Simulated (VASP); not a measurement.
# Pt (Fmmm) in VASP: notebook, part 2 of 2

VASP 6.6.1.

## Step 4: Single point, PBEsol

This run uses another cell than the first one, of 16.59 Å³/atom, 1.106 times its volume.

The input, INCAR:

```
  ALGO = Normal
  EDIFF = 1E-7
  ENCUT = 520
  GGA = PS
  ISIF = 2
  ISMEAR = 0
  LASPH = True
  LCHARG = True
  LELF = True
  LREAL = False
  LVHAR = True
  LWAVE = False
  NBANDS = 28
  NELM = 100
  PREC = Accurate
  SIGMA = 0.1
```

The input, KPOINTS:

```
k-points
0
Gamma
  6 6 4
```

The input, POSCAR:

```
Pt
1.0
    2.6505953947     -1.7518407881      0.0000000000
    2.6505953947      1.7518407881      0.0000000000
    0.0000000000      0.0000000000      7.1461951648
Pt
4
Direct
    0.8500000000      0.1500000000      0.1170000000
    0.6500000000      0.3500000000      0.6170000000
    0.1500000000      0.8500000000      0.8830000000
    0.3500000000      0.6500000000      0.3830000000
```

The run is started by

```sh
> cat potpaw_PBE.64/Pt/POTCAR > POTCAR
> mpirun -np 1 vasp_std > vasp.out
```

Wall time 20 s (1 thread of Intel Xeon 6975P-C (Granite Rapids), shared host); peak memory 0.2 GiB.

The run converged. Its results:

- Free energy: -17.9991 eV
- Pressure: 50.8 GPa
- Largest force: 17.608 eV/Å
- Band gap on the k mesh: none (metal or under the smearing width)

Forces on the atoms (eV/Å):
```
Pt    0.000   9.709  14.689
Pt    0.000  -9.709  14.689
Pt    0.000  -9.709 -14.689
Pt    0.000   9.709 -14.689
```

Stress tensor (GPa, compression positive):
```
-20.41   0.00   0.00
  0.00  47.58   0.00
  0.00   0.00 125.15
```

Levels at points of the mesh, in eV from the Fermi level:
```tsv
k point	band 16	band 17	band 18	band 19	band 20	band 21	band 22	band 23	band 24	band 25
(0.00, 0.00, 0.00)	-2.37	-1.98	-1.74	-1.19	-0.58	-0.45	1.15	2.50	4.66	10.74
(0.50, 0.00, 0.00)	-1.27	-0.60	-0.60	-0.14	-0.14	0.17	0.17	1.03	1.03	5.41
(0.50, 0.50, 0.00)	-1.33	-0.56	-0.54	0.66	1.21	1.39	1.98	2.33	2.99	4.77
(0.00, 0.00, 0.50)	-2.05	-0.67	-0.67	-0.54	-0.54	-0.46	-0.46	1.98	1.98	11.59
(0.50, 0.00, 0.50)	-1.60	-1.04	-1.04	-0.54	-0.54	-0.39	-0.39	0.89	0.89	6.77
(0.50, 0.50, 0.50)	-0.90	-0.90	-0.90	0.48	0.48	1.56	1.56	2.59	2.59	5.90
```

Caveat: the pressure on the cell as given is tens of GPa; the PAW data sets were made with another functional, which shifts forces and pressure a little.

## Step 5: Single point, PBEsol

This run uses another cell than the first one: it holds 3 atoms, not 4.

The input, INCAR:

```
SYSTEM = Pt
PREC = Accurate
ENCUT = 520
EDIFF = 1E-7
ISMEAR = 0
SIGMA = 0.1
LREAL = .False.
LASPH = .True.
NELM = 100
ALGO = Normal
ISIF = 2
LWAVE = .False.
LCHARG = .False.
GGA = PS
NBANDS = 22
```

The input, KPOINTS:

```
Automatic mesh
0
Gamma
  6 6 4
  0 0 0
```

The input, POSCAR:

```
Pt
1.0
    3.8981760673      0.0000000000      0.0000000000
   -1.9490880337      3.3759195027      0.0000000000
    0.0000000000      0.0000000000      3.8878847987
Pt
3
Direct
    0.3332050059      0.0000000000      0.3333333333
    0.0000000000      0.3332050059      0.6666666667
    0.6667949941      0.6667949941      0.0000000000
```

The run is started by

```sh
> cat potpaw_PBE.64/Pt/POTCAR > POTCAR
> mpirun -np 1 vasp_std > vasp.out
```

Wall time 21 s (1 thread of Intel Xeon Platinum 8559C (Emerald Rapids), shared host); peak memory 0.16 GiB.

The run converged. Its results:

| Property | Result |
| --- | --- |
| Free energy | -19.3041 eV |
| Pressure | -0.4 GPa |
| Largest force | 0.005 eV/Å |
| Band gap on the k mesh | none (metal or under the smearing width) |

Forces in eV/Å, atoms in the order of the input:
```
Pt   0.005  0.000  0.000
Pt  -0.003  0.005  0.000
Pt  -0.003 -0.005  0.000
```

Stress tensor (GPa, compression positive):
```
-0.51  0.00  0.00
 0.00 -0.51  0.00
 0.00  0.00 -0.30
```

Levels at points of the mesh, in eV from the Fermi level:
```
           k point  band 12  band 13  band 14  band 15  band 16  band 17  band 18  band 19
(0.00, 0.00, 0.00)    -1.01    -1.01    -0.02     0.29     0.29     4.95     4.95    11.14
(0.50, 0.00, 0.00)    -1.00    -0.75    -0.75    -0.31    -0.31     2.03     3.06     6.41
(0.00, 0.00, 0.50)    -0.49    -0.49    -0.42    -0.42     2.10     2.10     8.88     8.88
(0.50, 0.00, 0.50)    -1.40    -1.14    -1.14    -0.64     0.42     1.24     1.24     4.87
```

Caveat: the k mesh is coarse (spacing up to 0.40 Å⁻¹), so the values aren't converged; the PAW data sets were made with another functional, which shifts forces and pressure a little.

## Step 6: Relaxation of cell and atoms, PBEsol

This run uses another cell than the first one: it holds 3 atoms, not 4.

The input, INCAR:

```
ALGO = Fast
EDIFF = 1E-7
EDIFFG = -0.04
ENCUT = 600
GGA = PS
IBRION = 2
ISIF = 3
ISMEAR = 0
LASPH = True
LCHARG = False
LREAL = False
LWAVE = False
NELM = 100
NSW = 90
PREC = Accurate
SIGMA = 0.1
```

The input, KPOINTS:

```
k-points
0
Gamma
  6 6 4
```

The input, POSCAR:

```
Pt
1.0
    3.6656485145      0.0000000000      0.0000000000
   -1.8328242573      3.1745447349      0.0000000000
    0.0000000000      0.0000000000      4.1588009468
Pt
3
Direct
    0.2254000000      0.0000000000      0.3333333333
    0.0000000000      0.2254000000      0.6666666667
    0.7746000000      0.7746000000      0.0000000000
```

Potentials or basis: VASP PAW PBE potentials, release 64 (Pt).

The run is started by

```sh
> cat potpaw_PBE.64/Pt/POTCAR > POTCAR
> mpirun -np 1 vasp_std > vasp.out
```

Wall time 9.6 min (1 thread of Intel Xeon Platinum 8559C (Emerald Rapids), shared host); peak memory 0.19 GiB.

The run converged. Its results:

```
Free energy                            : -19.3049 eV
Relaxed volume                         : 17.30 Å³/atom
Relaxed cell                           : a = 3.680 Å, b = 3.680 Å, c = 4.425 Å, α = 90.00°, β = 90.00°, γ = 120.00°
Space group after relaxing (to 0.05 Å) : R-3m (No. 166)
Energy gained by relaxing              : 3390.7 meV/atom
Ionic steps                            : 16
Pressure after relaxing                : -0.1 GPa
Band gap on the k mesh                 : none (metal or under the smearing width)
```

Forces on the atoms (eV/Å):
```
Pt  -0.002  0.000  0.000
Pt   0.001 -0.002  0.000
Pt   0.001  0.002  0.000
```

Stress tensor (GPa, compression positive):
```
-0.31  0.00  0.00
 0.00 -0.31  0.00
 0.00  0.00  0.34
```

The path:
```
step  energy change (eV)  largest force (eV/Å)  pressure (GPa)  volume (Å³)
   1              0.0000               22.6337          115.80        48.39
   2             26.9030                0.0069           -5.59       178.62
   3              3.2600                0.0687          -11.25       167.82
   4              1.4056                0.1339          -12.66       144.84
   5             -4.8614                0.5951          -25.87        88.51
   6             -8.5000                0.0471          -27.39        66.59
   7             -9.8034                0.6783          -14.46        57.05
   8             -9.7856                2.2120            0.97        53.13
   9             -9.8713                1.1736           -8.84        55.32
  10             -9.8724                1.2919           -7.64        55.01
  11            -10.0360                0.9348           11.34        49.78
  12            -10.0600                1.0766            5.40        51.05
  13            -10.1712                0.0116            0.95        51.66
  14            -10.1712                0.0248            0.91        51.67
  15            -10.1707                0.0261           -1.37        52.21
  16            -10.1720                0.0023           -0.09        51.90
```

Final structure:
```xyz
3
Lattice="3.6804 0.0000 0.0000 -1.8402 3.1873 0.0000 0.0000 0.0000 4.4246" Properties=species:S:1:pos:R:3 pbc="T T T"
Pt   -0.6132    3.1873    1.4749
Pt    3.0669    1.0626    2.9497
Pt    1.2267    2.1247    0.0000
```

Levels at points of the mesh, in eV from the Fermi level:
| k point | band 12 | band 13 | band 14 | band 15 | band 16 | band 17 | band 18 | band 19 |
| --- | --- | --- | --- | --- | --- | --- | --- | --- |
| (0.00, 0.00, 0.00) | -0.98 | -0.98 | 0.29 | 0.31 | 0.31 | 2.59 | 2.59 | 12.14 |
| (0.50, 0.00, 0.00) | -1.55 | -0.89 | -0.89 | -0.55 | -0.55 | 2.00 | 4.23 | 4.52 |
| (0.00, 0.00, 0.50) | -0.97 | -0.97 | -0.97 | -0.97 | 2.15 | 2.15 | 9.67 | 10.51 |
| (0.50, 0.00, 0.50) | -1.99 | -1.13 | -1.13 | -0.80 | 0.53 | 0.66 | 0.66 | 4.62 |

Caveat: the k mesh is coarse (spacing up to 0.38 Å⁻¹), so the values aren't converged; the PAW data sets were made with another functional, which shifts forces and pressure a little.

## Step 7: Overview

| task | cell | cutoff (eV) | mesh quality | gap on the mesh (eV) | pressure (GPa) | relaxed volume (Å³/atom) | largest force (eV/Å) |
| --- | --- | --- | --- | --- | --- | --- | --- |
| single point | Fmmm, 15.0 Å³/atom | 520 | coarse | none | -0.4 | - | - |
| relaxation of cell and atoms | relaxed | 600 | not flagged | none | 0.0 | 15.18 | 0.02 |
| single point | Cmce, 16.59 Å³/atom | 520 | not flagged | none | 50.8 | - | 17.61 |
| single point | P3_121, 17.05 Å³/atom | 520 | coarse | none | -0.4 | - | 0.01 |
| relaxation of cell and atoms | relaxed | 600 | coarse | none | -0.1 | 17.30 | - |

Alike in all rows: level PBEsol; potentials or basis VASP PAW PBE potentials, release 64 (Pt); no spin polarisation; k mesh 6 × 6 × 4; smearing gaussian 0.1 eV.

Caveats: some runs use coarse meshes; the PAW data sets were made with another functional, which shifts forces and pressure a little; the pressure on the cell as given is tens of GPa (some runs).

Total energies depend on the potentials used, so only differences within one code and one set of settings carry meaning.
